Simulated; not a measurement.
NaCl (honeycomb monolayer) was relaxed with 4 functionals, cell and atoms free, the symmetry of the start kept (meshes: PBE 6×6×1, r2SCAN 6×6×1, PBEsol 6×6×1, LDA 6×6×1). The cell comes from a prototype generator: it can be a known phase or a hypothetical one. Spin polarisation is off.

The r2SCAN result:
```xyz
2
Lattice="4.5107 0.0000 0.0000 -2.2554 3.9064 0.0000 0.0000 0.0000 24.6000" Properties=species:S:1:pos:R:3 pbc="T T F"
Na    0.0000    2.6043    8.1999
Cl    2.2554    1.3021    8.2001
```
Periodic in the plane only; c spans the vacuum.

In-plane lattice: a = 4.511 Å, b = 4.511 Å, γ = 120.0°; thickness between the outer nuclei 0.00 Å. Around Na lie 3 Cl at 2.60 Å; around Cl lie 3 Na at 2.60 Å.

Q: What lattice does PBE give?

A: a = 4.535 Å; the area differs by +1.1 % from r2SCAN's. Around Na lie 3 Cl at 2.62 Å; around Cl lie 3 Na at 2.62 Å.

Q: What lattice does LDA give?

A: a = 4.410 Å; the area differs by -4.4 % from r2SCAN's. Na is surrounded by 3 Cl at 2.55 Å; Cl is surrounded by 3 Na at 2.55 Å.

Q: Held at the r2SCAN cell, what mean stress do LDA and PBE find, and does its sign point to their own minimum?

A: Yes. LDA -0.54 N/m, and its relaxed area is -4.4 % from r2SCAN's; PBE +0.17 N/m, and its relaxed area is +1.1 % from r2SCAN's. Compression counts positive, so a positive stress asks for a larger cell.

Time and hardware: 6 timed runs behind this (inputs of 2 atoms) needed 1.9 to 40 s of wall time each (median 28 s), on 2 threads of AMD EPYC 7R13 (Zen 3), plus one NVIDIA H100 GPU for 4 of the runs. Of these: LDA single point, 1.9 s on 2 threads; LDA relaxation, 40 s on one NVIDIA H100 GPU, with 2 threads. Each time covers all that its run computed. The hosts were shared, so the times are rough. The program was a development build.
